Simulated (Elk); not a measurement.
**A metal with nuclear charge 23.00 (V)**

Elk 11.2.3 (with local patches), all-electron APW+lo, PBE, scalar-relativistic bands, R·Kmax = 7.5, lmax = 8, energies extrapolated to zero smearing, Fermi–Dirac smearing of 0.082 eV, spheres of 2.33 bohr, meshes bcc 18×18×18, fcc 17×17×17, hcp 16×16×9; all structures at 13.48 Å³/atom, hcp at c/a = 1.62. For eight real non-magnetic metals such differences agreed with a second LAPW code within 2 meV/atom on the same meshes, but the meshes themselves leave up to 10 meV/atom. N(EF) comes from the interpolated density of states. The volume was set, not relaxed.

```csv
structure,"E − E(bcc, no spin) (meV/atom)","N(EF), interpolated DOS (states/eV/atom)"
bcc,0.0,?
fcc,251.7,1.71
hcp,299.1,?
```

Task: Fill in "N(EF), interpolated DOS (states/eV/atom)" for the row "hcp".

Result: 1.96.

Task: Fill in "N(EF), interpolated DOS (states/eV/atom)" for the row "bcc".

Result: 1.87.

Run times: 3 timed runs behind this took 13 to 32 s of wall time each, on one thread of Arm Neoverse V1. Launch command: `OMP_NUM_THREADS=1 elk`. The hosts were shared with other jobs.
